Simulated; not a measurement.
A crystal relaxed with r2SCAN in a plane-wave code has space group Pm-3m (No. 221) and a = 4.696 Å.

```csv
atom,site,x,y,z
Si,1a,0.0000,0.0000,0.0000
O,1b,0.5000,0.5000,0.5000
Xx,3c,0.5000,0.5000,0.0000
```

The r2SCAN gap is direct at Γ: 0.18 eV. With HSE06 the gap is 0.48 eV and direct, at Γ. PBE gives no gap: the lowest nominally empty band dips 0.03 eV below the top of the last filled one (its bottom at Γ–X (0.10 of the way from Γ), the top at Γ), so the cell is a metal or semimetal at this level. Meshes: r2SCAN 6×6×6, HSE06 4×4×4, PBE 6×6×6.

Problem. Which element is Xx?
A. Ca
B. Sr
C. Mg
D. Ba

Solution. A. Xx is Ca: Ca3SiO (antiperovskite). Si has 12 Ca at 3.32 Å; O has 6 Ca at 2.35 Å; Ca has 2 O at 2.35 Å and 4 Si at 3.32 Å.

No spin polarisation. The prototype was imposed, so other structures may be more stable.

Where an edge lies off the special points, it is a point of the mesh or the k point where a search put PBE's edge or least direct gap, reused for the other functionals, whose own edges may lie a little apart.

The meshes of the hybrids are coarse, so their gaps aren't converged to the digits shown.

Time and hardware: 6 timed runs behind this (inputs of 5 atoms) took 1.3 to 13 s of wall time each (median 5.1 s), on 2 threads of AMD EPYC 7R13 (Zen 3), plus one NVIDIA H100 GPU for one of the runs. The hosts were shared with other jobs. The program was a development build.
